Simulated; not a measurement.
An input:

```yaml
crystal:
  lattice:
    - [2.5818677094, 0.0, 0.0]
    - [0.0, 2.5818677094, 0.0]
    - [0.0, 0.0, 2.5818677094]
  atoms:
    - { symbol: Au, position: [0.0, 0.0, 0.0] }
hamiltonian:
  xc: pbesol
  pseudopotentials:
    kind: paw
    paw:
      Au: "pseudopotentials/Au.paw"
basis:
  ecutwfc: 420
  fft_grid_basis: typed
kpoints:
  mp_grid: { grid: [13, 13, 13], shift: [0, 0, 0] }
magnetization:
  spin_polarized: false
scf:
  occupations: { method: fermi_dirac, width: 0.1 }
  lower_state_search: "off"
output:
  stress: true
```

Output

```
Warning: the record states the generating functional pbe (its physics header spells it `PBE`), which answers neither for hamiltonian.xc's functional nor for the pbesol family's — results may be inconsistent (PPs are generated against a specific XC)
Engine: dft, aarch64-unknown-linux-gnu
Pseudopotentials: kind: paw
Pseudopotential: Au, paw, valence charge 19, recommended cutoff 420 eV (normal) 
Functional definition: PBEsol
  exchange = pbesol_x
  correlation = pbesol_c
Crystal: 1 atoms, lattice volume = 17.211 Å³
Basis set: ecut = 420 eV, 341 PW (Γ)
Bands: 14, of which v1, the nominal top of the filled ones, is band 10 counted from 1 (9 counted from 0)
Symmetry: 48 space group operations
Space group: Pm-3m (ITA 221), of the structure as read, at distance tolerance 2.6e-5 Å
k-points: 84 of 2197
Non-local potential: Au, projectors of the file, l = 0: 3, l = 1: 2, l = 2: 2, l = 3: 1
PAW form: soft (Blöchl's): semilocal exchange-correlation on the pseudo side does not see the compensation charge
PAW frozen core: Au, regenerated for the run's functional, and the local potential with it (the file was generated under x = pbe(κ = 0.804, μ = 0.2195149727645171), c = pbe(β = 0.06672455060314922))
PAW one-centre angular grid: Au, 590 points (default); XC on 64 Gauss nodes
Initial density: superposition of atomic densities (neutral atoms: chi_scale 0, normalization atom), corrected by the library's trained network
Initial wavefunctions: pseudopotential atomic-orbital guess
Functional: x = pbesol(κ = 0.804, μ = 0.12345679012345678), c = pbesol(β = 0.046)
SCF iter   1: F=—  HF=-13006.680512 eV  |F-HF|=—  |Δ(HF+E_count)|=         —  Δρ=4.69e-3  dr2=4.18e-3  ethr=1.77e-3  ⟨swp⟩=4.8  Hψ=5938  notcnv=0
SCF iter   2: F=—  HF=-13006.679913 eV  |F-HF|=—  |Δ(HF+E_count)|=   5.99e-4  Δρ=2.17e-3  dr2=8.85e-4  ethr=2.20e-5  ⟨swp⟩=1.2  Hψ=1931  notcnv=0
SCF iter   3: F=—  HF=-13006.679761 eV  |F-HF|=—  |Δ(HF+E_count)|=   1.52e-4  Δρ=4.59e-4  dr2=1.94e-5  ethr=4.66e-6  ⟨swp⟩=2.4  Hψ=1561  notcnv=0
SCF iter   4: F=—  HF=-13006.679769 eV  |F-HF|=—  |Δ(HF+E_count)|=   8.31e-6  Δρ=5.85e-5  dr2=3.08e-7  ethr=1.02e-7  ⟨swp⟩=2.7  Hψ=1841  notcnv=0
iter 5 did not close the SCF: its close was put off for the readings that it lacked (scf_convergence_deferred on its scf_iter line)
SCF iter   5: F=-13006.679769 eV  HF=-13006.679769 eV  |F-HF|=4.51e-9  |Δ(HF+E_count)|=   7.22e-8  Δρ=6.15e-6  dr2=6.16e-9  ethr=1.62e-9  ⟨swp⟩=2.8  Hψ=2054  notcnv=0
SCF iter   6: F=-13006.679769 eV  HF=-13006.679769 eV  |F-HF|=3.64e-12  |Δ(HF+E_count)|=   1.60e-9  Δρ=4.13e-7  dr2=2.02e-11  ethr=3.24e-11  ⟨swp⟩=2.0  Hψ=3591  notcnv=0
SCF 1 converged in 6 iterations: F = -13006.679769 eV  dr2 = 2.02e-11
SCF converged after 6 iterations
Free energy (F): -13006.679769 eV
Harris-Foulkes:  -13006.679769 eV  (|F-HF|=3.64e-12)
Internal energy: -13006.664648 eV  (E = F + TS)
E sigma→0 (E₀):  -13006.672209 eV
Entropy (-TS):   -0.015121 eV (-15.121 meV/atom)
Fermi energy:    19.861490 eV
--- Per-component energies (eV) ---
  E_band       = -219.978335
  E_kinetic    = 607.958800
  E_local      = -1819.052897  (includes V_loc(G=0)·N_el)
  E_nonlocal   = 76.734527
  E_hartree    = 777.219550
  E_xc         = -227.902768
  E_vxc        = -276.368332  (∫ρ·V_xc dr)
  E_paw        = -9565.658590  (= ΣΔE_a)
  E_vpaw       = -363.691191  (= ΣTr[D̂ρ^β])
  E_aug_tail   = 0.001419  (compensation charges beyond the density's cutoff)
  E_ewald      = -2856.274169
  E_core_change = 0.309479  (= ΣΔE_core)
  E_smearing   = -0.015121  (= −TS)
  E_closure    = 0.000000  (closes the sum)
  Σ components = -13006.679769   (vs F -13006.679769, Δ=0.00e0)
--- Stress (GPa, compression-positive) ---
       23.975157       0.000000       0.000000
        0.000000      23.975157       0.000000
        0.000000       0.000000      23.975157
  P = ⅓ Tr σ = 23.9752 GPa (239.752 kbar)
```

Run time: the PBEsol equation of state behind this took 0.83 s (wall time) on 2 threads (processor not recorded). The program was a development build.
